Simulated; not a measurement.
A plane-wave DFT run (scalar-relativistic PAW potentials unless the input names others): input and command.

```yaml
crystal:
  lattice:
    - [3.8795995883, 2.912e-07, 0.0]
    - [-1.9398000464, 3.3598316544, 0.0]
    - [0.0, 0.0, 9.8520490932]
  atoms:
    - { symbol: Pd, position: [0.0, 0.0, 0.0] }
    - { symbol: Sb, position: [0.6666666667, 0.3333333333, 0.1666666667] }
    - { symbol: Pd, position: [0.3333333333, 0.6666666667, 0.3333333333] }
    - { symbol: Sb, position: [0.0, 0.0, 0.5] }
    - { symbol: Pd, position: [0.6666666667, 0.3333333333, 0.6666666667] }
    - { symbol: Sb, position: [0.3333333333, 0.6666666667, 0.8333333333] }
basis:
  ecutwfc: 420
kpoints:
  mp_grid: { grid: [12, 12, 4] }
hamiltonian:
  xc: pbe
  hubbard: { sites: [{ species: Pd, l: d, u_eff: 40.0 }] }
scf:
  occupations: { method: gaussian, width: 0.1 }
  max_iter: 60
output:
  forces: true
  eigenvalues: true
  stress: true
```

```bash
dft run input.yaml --threads 1 --pin off --max-ram 2560MiB --backend cpu --events-out ev --progress --plain --runs-dir out
```

Abridged log:
```
Basis set: ecut = 420 eV, 2541 PW (Γ), exchange–correlation on 54×54×144 points (8 copies of the dense FFT grid, shifted against one another)
Bands: 60, of which v1, the nominal top of the filled ones, is band 50 counted from 1 (49 counted from 0)
Symmetry: 36 space group operations
k-points: 69 of 576
SCF iter   1: F=—  HF=-40359.320968 eV  |F-HF|=—  |Δ(HF+E_count)|=         —  Δρ=2.11e-2  dr2=6.63e-1  ethr=6.66e-4  ⟨swp⟩=1.8  Hψ=19509  notcnv=0
SCF iter   2: F=—  HF=-40359.263555 eV  |F-HF|=—  |Δ(HF+E_count)|=   5.74e-2  Δρ=1.39e-2  dr2=3.31e-1  ethr=6.66e-4  ⟨swp⟩=2.0  Hψ=4612  notcnv=0
SCF iter   3: F=—  HF=-40359.174088 eV  |F-HF|=—  |Δ(HF+E_count)|=   8.95e-2  Δρ=2.29e-3  dr2=7.75e-3  ethr=3.34e-4  ⟨swp⟩=2.1  Hψ=5614  notcnv=0
SCF iter   4: F=—  HF=-40359.172499 eV  |F-HF|=—  |Δ(HF+E_count)|=   1.59e-3  Δρ=3.60e-4  dr2=1.62e-4  ethr=7.83e-6  ⟨swp⟩=2.1  Hψ=5822  notcnv=0
SCF iter   5: F=—  HF=-40359.172459 eV  |F-HF|=—  |Δ(HF+E_count)|=   4.00e-5  Δρ=7.67e-5  dr2=8.09e-6  ethr=1.64e-7  ⟨swp⟩=2.5  Hψ=7368  notcnv=0
SCF iter   6: F=—  HF=-40359.172454 eV  |F-HF|=—  |Δ(HF+E_count)|=   5.45e-6  Δρ=2.68e-5  dr2=1.18e-6  ethr=8.17e-9  ⟨swp⟩=2.4  Hψ=7885  notcnv=0
SCF iter   7: F=—  HF=-40359.172454 eV  |F-HF|=—  |Δ(HF+E_count)|=   5.17e-9  Δρ=7.94e-6  dr2=1.50e-7  ethr=1.19e-9  ⟨swp⟩=2.2  Hψ=5810  notcnv=0
SCF iter   8: F=-40359.172454 eV  HF=-40359.172454 eV  |F-HF|=4.22e-10  |Δ(HF+E_count)|=   9.28e-9  Δρ=1.87e-6  dr2=3.31e-9  ethr=1.01e-10  ⟨swp⟩=6.7  Hψ=15741  notcnv=0
SCF 1 converged in 8 iterations: F = -40359.172454 eV  dr2 = 3.31e-9
SCF converged after 8 iterations
Free energy (F): -40359.172454 eV
Harris-Foulkes:  -40359.172454 eV  (|F-HF|=4.22e-10)
Internal energy: -40359.153243 eV  (E = F + TS)
E sigma→0 (E₀):  -40359.162848 eV
Entropy (-TS):   -0.019211 eV (-3.202 meV/atom)
Fermi energy:    12.975361 eV
--- Forces (eV/Å), atoms counted from 1 ---
  atom   1  Pd     0.00000000     0.00000000     0.00000000
  atom   2  Sb     0.00000000     0.00000000     0.00000000
  atom   3  Pd     0.00000000     0.00000000     0.00000000
  atom   4  Sb     0.00000000     0.00000000     0.00000000
  atom   5  Pd     0.00000000     0.00000000     0.00000000
  atom   6  Sb     0.00000000     0.00000000     0.00000000
--- Stress (GPa, compression-positive) ---
       13.408763       0.000000       0.000000
        0.000000      13.408763       0.000000
        0.000000       0.000000      15.353945
  P = ⅓ Tr σ = 14.0572 GPa (140.572 kbar)
Occupation matrices written to <dir>
```

Question: What is wrong with this input?

Answer: The fault is an enormous or negative U (hamiltonian.hubbard: not typed → {"sites": [{"species": "Pd", "l": "d", "u_eff": 40.0}]}, the first being the value of the sound run). Setting it back cures it. The run converged all the same, with an energy at zero smearing 2.4 eV/atom above the reference's (the Hamiltonian itself differs), pressure 14.06 GPa, largest force 0.000 eV/Å, no gap on the mesh, so convergence alone doesn't show that an input is right. A reference run on usual settings, whose relaxation ended at this geometry, converged, and the end of its own relaxation has pressure -0.02 GPa, largest force 0.000 eV/Å, no gap on the mesh.

The run took 38 s on 1 thread of Arm Neoverse V1 (shared host), peak memory 0.86 GiB.